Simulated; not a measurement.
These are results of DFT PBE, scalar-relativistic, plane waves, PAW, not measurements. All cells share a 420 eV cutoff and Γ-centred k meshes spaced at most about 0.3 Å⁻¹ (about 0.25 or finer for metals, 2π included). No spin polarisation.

Each guess is relaxed in cell and atoms at zero pressure, on a coarse mesh first where it starts far from rest and then on a converged one. The steps can't lower the symmetry of the start, but it can rise. Energies are static (0 K, no zero-point motion).

Two unrelaxed guesses for Zr2F3:

Guess 1.

```
CELL_PARAMETERS angstrom
3.46889 0.00000 0.00000
0.00000 3.91490 0.00000
0.00000 0.00000 6.16726
ATOMIC_POSITIONS crystal
Zr 0.00000 0.50000 0.73354
Zr 0.00000 0.50000 0.26646
F 0.67924 0.50000 0.00000
F 0.32076 0.50000 0.00000
F 0.00000 0.50000 0.50000
```

Guess 2.

```
CELL_PARAMETERS angstrom
3.48290 0.00000 0.00000
-1.74145 3.01628 0.00000
0.00000 0.00000 5.35158
ATOMIC_POSITIONS crystal
Zr 0.66667 0.33333 0.75756
Zr 0.33333 0.66667 0.24244
F 0.00000 0.00000 0.00000
F 0.66667 0.33333 0.34890
F 0.33333 0.66667 0.65110
```

**Question.** Do they relax into the same structure? If not, which is lower?

**Answer.** No. Guess 2 ends lower, by 237 meV/atom. Guess 1: Pmmm at 16.8 Å³/atom → Pmmm at 22.9 Å³/atom; Guess 2: P-3m1 at 11.2 Å³/atom → P-3m1 at 15.4 Å³/atom. Counting F atoms around Zr (those within 1.25 times the shortest such distance or 1.15 times the sum of covalent radii, 1.27 where that leaves under three; a plus sign parts nearer from farther groups), the end of guess 1 has Zr 3 and the end of guess 2 has Zr 3+3. End of guess 1. Conventional cell: a = 2.981 Å, b = 5.035 Å, c = 7.615 Å. Zr has 3 F at 2.09–2.12 Å and 2 Zr at 2.98 Å; F on a site of symmetry m2m is surrounded by 2 Zr at 2.12 Å; F on a site of symmetry mmm has 2 Zr at 2.09 Å. End of guess 2. Conventional cell: a = 3.005 Å, c = 9.851 Å. Around Zr lie 3 F at 2.27 Å, 3 F at 2.58 Å and 6 Zr at 3.00 Å; around F on a site of symmetry -3m lie 6 Zr at 2.58 Å and 6 F at 3.00 Å; around F on a site of symmetry 3m lie 3 Zr at 2.27 Å.

Ends held by symmetry can be saddle points. No dispersion correction is applied, so the spacing and binding between layers, chains or molecules are poorly described (P-3m1, Pmmm), and this can change margins and order among such cells. In P-3m1, Pmmm an odd number of electrons in the primitive cell allows no gap without spin; a larger cell or a magnetic state could open one. A magnetic state wasn't ruled out in cells without spin, among them P-3m1, Pmmm.
